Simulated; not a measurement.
Competing defect configurations in β-Ga2O3, charge 0

Calculated with an electronic-structure code (density functional theory, PAW, plane waves); no spin–orbit coupling unless a column names it. Supercell Ga47O71, charge 0, a = 12.277 Å, b = 9.142 Å, c = 11.621 Å, α = 90.00°, β = 103.72°, γ = 90.00°, the single k point (¼, ¼, ¼) without its symmetry partners. All starts hold the same atoms, so total energies compare directly. Each was relaxed with PBEsol in a fixed cell; other functionals are single points on PBEsol atoms.

Starts (places in fractions of the cell):
- start 1: a Ga vacancy and an O vacancy, 1.84 Å apart on the ideal sites at (0.410, 0.500, 0.602; 0.335, 0.500, 0.445)
- start 2: a Ga vacancy and an O vacancy, 3.29 Å apart on the ideal sites at (0.410, 0.500, 0.602; 0.165, 0.333, 0.555)
- start 3: a Ga vacancy and an O vacancy, 1.87 Å apart on the ideal sites at (0.410, 0.500, 0.602; 0.327, 0.500, 0.719)
- start 4: a Ga vacancy and an O vacancy, 8.77 Å apart on the ideal sites at (0.410, 0.500, 0.602; 0.827, 0.000, 0.219)

Q: Which start is likely to end lowest, and by about how much?

A: PBEsol: start 1, by 0.44 eV over the next; r²SCAN: start 1, by 0.45 eV over the next.

| start | PBEsol energy above the lowest (eV) | r²SCAN energy above the lowest (eV) | moment (μB; PBEsol, r²SCAN) | nearest atoms at the end (Å) |
| --- | --- | --- | --- | --- |
| start 1 | 0.00 | 0.00 | 1.0; 1.0 | O 1.86, O 1.86, O 2.01, Ga 2.97 |
| start 2 | 2.17 | 2.36 | 1.0; 1.0 | O 1.87, O 1.87, O 1.91, O 2.03 |
| start 3 | 0.44 | 0.45 | 1.0; 1.0 | O 1.83, O 1.83, O 1.88, Ga 2.97 |
| start 4 | 2.30 | 2.50 | 1.0; 1.0 | O 1.84, O 1.87, O 1.88, O 2.03 |

The functionals agree on the lowest. By r²SCAN the Boltzmann weight of the second against the lowest is about 0.005 at 1000 K, before site counts and vibrations. By r²SCAN, against the pair started farthest apart (start 4), the nearest (start 1) lies 2.50 eV lower; the far pair isn't yet free of its partner and images. In start 1 a level is partly filled, and a lower state may exist.

Nearest atoms count from the first placed atom, else from the first vacant site. Each end is a point of small forces, not tested as a minimum, and a lower structure may exist that no start reached.

Wall time of the runs with 118 atoms in the input: r2SCAN single point (4 runs), 10 to 11 s each; PBEsol relaxation (4 runs), 10 to 20 s each. They ran on one NVIDIA GB200 GPU, with 8 threads of Arm Neoverse V2. Launch command: `dft run in.yaml --threads 8 --pin off --max-ram 118750MiB --runs-dir r --events-out ev --progress --plain --backend cuda --devices 0, --max-vram 170GiB`. This isn't a like-for-like benchmark. The hosts were shared with other jobs. The program was a development build.
